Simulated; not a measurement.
Theory: DFT PBE, scalar-relativistic, plane waves, PAW. Cutoff 420 eV, Γ-centred meshes of about 0.25 Å⁻¹ or finer for metals and 0.3 Å⁻¹ for insulators (2π included), Gaussian smearing. No spin polarisation.

Relaxed forms of YPO4:

Cell 1.

```
Y P O
1.0
    -2.45778    2.45778    3.02138
     2.45778   -2.45778    3.02138
     2.45778    2.45778   -3.02138
Y P O
1 1 4
Cartesian
  0.0000 0.0000 3.0214
  0.0000 0.0000 0.0000
  0.8874 0.8874 -0.9139
  -1.5704 1.5704 3.9353
  1.5704 1.5704 2.1075
  1.5704 -1.5704 3.9353
```

Cell 2.

```
Y P O
1.0
    -3.48861    3.48861    3.02705
     3.48861   -3.48861    3.02705
     3.48861    3.48861   -3.02705
Y P O
2 2 8
Direct
  0.75000 0.25000 0.50000
  0.00000 0.00000 0.00000
  0.25000 0.75000 0.50000
  0.50000 0.50000 0.00000
  0.08922 0.76331 0.67408
  0.08922 0.41514 0.32592
  0.58486 0.91078 0.67408
  0.23669 0.91078 0.32592
  0.66078 0.48669 0.82592
  0.66078 0.83486 0.17408
  0.16514 0.33922 0.82592
  0.51331 0.33922 0.17408
```

Problem. How do gap and energy differ between these forms?

Solution. Gaps on the mesh: 5.89 eV for cell 2, 4.85 eV for cell 1. Lowest in energy is cell 2; cell 1 lies 80 meV/atom higher. The lowest form also has the widest gap. Counting O atoms around P and Y (those within 1.25 times the shortest such distance or 1.15 times the sum of covalent radii): cell 1 (I-42m, 12.2 Å³/atom) has Y 8, P 4; cell 2 (zircon type, I4_1/amd, 12.3 Å³/atom) has Y 8, P 4.

Gaps are read on each cell's k mesh and can be smaller between its points; Kohn–Sham gaps at this level usually fall short of measured ones. With atoms moved at random, cell 1 and cell 2 came back. Some structure types and database cells were kept out of the candidates from the start, so a known form may be missing.

Wall time of the runs, where recorded: PBE cell relaxation (2 runs, 6 to 12 atoms), 88 s to 2.8 min each on one thread; PBE phonon run, 34 min on 3 threads. They ran on Arm Neoverse N1. Launch command of the longest: `dft run input.yaml --threads 3 --pin off --max-ram 7680MiB --backend cpu --events-out ev --progress --plain --runs-dir out`. Each time covers all that its run computed. The hosts were shared with other jobs. The program was a development build.
